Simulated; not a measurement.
NiBiS single point

The input, for the program (plane waves, PAW):

```yaml
crystal:
  lattice:
    - [4.34225184, 0.0, 0.0]
    - [-2.17112642, 3.7605044, 0.0]
    - [0.0, 0.0, 8.67164092]
  atoms:
    - { symbol: Ni, position: [0.3333, 0.6667, 0.75], spin: 2, spin_axis: [0.0, 0.0, 1.0] }
    - { symbol: Ni, position: [0.6666, 0.3333, 0.25], spin: 2, spin_axis: [0.0, 0.0, 1.0] }
    - { symbol: Bi, position: [0.3333, 0.6667, 0.25] }
    - { symbol: Bi, position: [0.6666, 0.3333, 0.75] }
    - { symbol: S, position: [0.0, 0.0, 0.0] }
    - { symbol: S, position: [0.0, 0.0, 0.5] }
  symmetry: { tolerance: 0.0003 }
kpoints:
  mp_grid: { grid: [9, 9, 4], shift: [0, 0, 0] }
  band_path:
    path:
      - [0.0, 0.0, 0.0]
      - [0.4999998, 2.7e-07, 0.0]
      - [0.3333332, 0.33333373, 0.0]
      - [0.0, 0.0, 0.0]
      - [0.0, 0.0, 0.5]
      - [0.4999998, 2.7e-07, 0.5]
      - [0.3333332, 0.33333373, 0.5]
      - [0.0, 0.0, 0.5]
    npoints: 7
magnetization:
  noncollinear: true
  spin_orbit: false
scf:
  occupations: { method: fermi_dirac }
  lower_state_search: "off"
  max_iter: 200
hamiltonian:
  pseudopotentials: { kind: paw }
  xc: pbesol
basis:
  ecutwfc: 420
  fft_grid_basis: typed
output:
  forces: true
  stress: true
  eigenvalues: true
  bader: true
  populations: true
  elf: true
  write_potential: true
  volumetric_format: npy
  dos:
    e_range: [-12, 8]
    de: 0.05
    projected: { site_lists: { Bi: [Bi], Ni: [Ni], S: [S] } }
    method: { smearing: { sigma: 0.1, scheme: gaussian } }
checkpoint:
  read: saved_state
```

The run starts from an earlier solution of this cell. The state carries no moments; the state need not be the lowest.

Output (shortened):

```
SCF iter   1: F=—  Δρ=1.34e-2  dr2=1.25e-2  dr2_m=5.84e-2  |M|=3.61e-3 ∫|m|=2.23e-2 μB
SCF iter   2: F=—  Δρ=9.40e-3  dr2=9.05e-3  dr2_m=2.87e-2  |M|=1.70e-3 ∫|m|=1.63e-2 μB
SCF iter   3: F=—  Δρ=6.59e-3  dr2=2.89e-3  dr2_m=1.41e-2  |M|=8.83e-4 ∫|m|=1.20e-2 μB
SCF iter   4: F=—  Δρ=4.62e-3  dr2=2.47e-4  dr2_m=6.93e-3  |M|=1.58e-4 ∫|m|=8.41e-3 μB
SCF iter   5: F=—  Δρ=3.24e-3  dr2=2.07e-4  dr2_m=3.40e-3  |M|=2.34e-4 ∫|m|=5.92e-3 μB
SCF iter   6: F=—  Δρ=2.27e-3  dr2=3.24e-5  dr2_m=1.67e-3  |M|=2.47e-4 ∫|m|=4.29e-3 μB
SCF iter   7: F=—  Δρ=1.59e-3  dr2=2.03e-4  dr2_m=8.24e-4  |M|=2.24e-4 ∫|m|=3.12e-3 μB
SCF iter   8: F=—  Δρ=1.12e-3  dr2=1.44e-5  dr2_m=4.05e-4  |M|=2.15e-4 ∫|m|=2.28e-3 μB
SCF iter   9: F=—  Δρ=7.84e-4  dr2=7.48e-6  dr2_m=2.00e-4  |M|=2.00e-4 ∫|m|=1.67e-3 μB
SCF iter  10: F=—  Δρ=1.12e-3  dr2=1.36e-3  dr2_m=4.10e-6  |M|=1.37e-4 ∫|m|=3.89e-4 μB  recentre
SCF iter  11: F=—  Δρ=1.49e-5  dr2=8.58e-7  dr2_m=3.71e-8  |M|=1.28e-4 ∫|m|=2.04e-4 μB
SCF iter  12: F=—  Δρ=2.00e-5  dr2=7.87e-7  dr2_m=5.35e-9  |M|=8.57e-5 ∫|m|=1.16e-4 μB
SCF iter  13: F=-37860.2091 eV  Δρ=4.17e-6  dr2=6.85e-8  dr2_m=2.84e-10  |M|=2.67e-5 ∫|m|=3.71e-5 μB
SCF iter  14: F=-37860.2091 eV  Δρ=7.16e-6  dr2=6.55e-8  dr2_m=1.27e-10  |M|=3.98e-6 ∫|m|=1.46e-5 μB
SCF iter  15: F=-37860.2091 eV  Δρ=1.90e-6  dr2=3.78e-9  dr2_m=2.61e-11  |M|=1.29e-6 ∫|m|=6.54e-6 μB
site 0: m = (+0.0000, +0.0000,  0.0000) μB, |m| = 0.0000 μB  (R = 1.03 Å)
  site 1: m = (+0.0000, +0.0000,  0.0000) μB, |m| = 0.0000 μB  (R = 1.03 Å)
  site 2: m = (+0.0000, +0.0000, +0.0000) μB, |m| = 0.0000 μB  (R = 1.03 Å)
  site 3: m = (+0.0000, +0.0000, +0.0000) μB, |m| = 0.0000 μB  (R = 1.03 Å)
  site 4: m = (+0.0000, +0.0000, +0.0000) μB, |m| = 0.0000 μB  (R = 1.37 Å)
  site 5: m = (+0.0000, +0.0000, +0.0000) μB, |m| = 0.0000 μB  (R = 1.37 Å)
Free energy (F): -37860.2091 eV
Harris-Foulkes:  -37860.2091 eV  (|F-HF|=4.45e-9)
Internal energy: -37860.0704 eV  (E = F + TS)
E sigma→0 (E₀):  -37860.1397 eV
Entropy (-TS):   -0.1387 eV (-23.113 meV/atom)
Fermi energy:    8.6789 eV
--- Per-component energies (eV) ---
  E_band       = -1098.7685
  E_kinetic    = 1376.8709
  E_local      = -13895.1643  (includes V_loc(G=0)·N_el)
  E_nonlocal   = 2480.4433
  E_hartree    = 5638.8483
  E_xc         = -651.1187
  E_vxc        = -667.7413  (∫ρ·V_xc dr)
  E_paw        = -25398.7539  (= ΣΔE_a)
  E_vpaw       = -1670.8659  (= ΣTr[D̂ρ^β])
  E_aug_tail   = 0.0000  (compensation charges beyond the density's cutoff)
  E_ewald      = -7411.8940
  E_core_change = 0.6980  (= ΣΔE_core)
  E_smearing   = -0.1387  (= −TS)
--- Stress (GPa, compression-positive) ---
       -4.4109       0.0000       0.0000
        0.0000      -4.4109       0.0000
        0.0000       0.0000     -10.0345
  P = ⅓ Tr σ = -6.2854 GPa (-62.854 kbar)
--- Bader charges: 6 sites ---
  site symbol  charge [e]  shift [e]  m_x [muB]  m_y [muB]  m_z [muB]
     0     Ni      0.0193     0.0023     0.0000     0.0000     0.0000
     1     Ni      0.0194     0.0023     0.0000     0.0000     0.0000
     2     Bi      0.6487     0.0023     0.0000     0.0000     0.0000
     3     Bi      0.6487     0.0023     0.0000     0.0000     0.0000
     4      S     -0.6681     0.0000     0.0000     0.0000     0.0000
     5      S     -0.6681     0.0000     0.0000     0.0000     0.0000
```

Origin: a known structure type with other elements, at an estimated volume, so it need not be a known compound.

Time and hardware: the run behind this (6 atoms in its input) took 2.3 min on 2 threads (processor not recorded). The program was a development build.
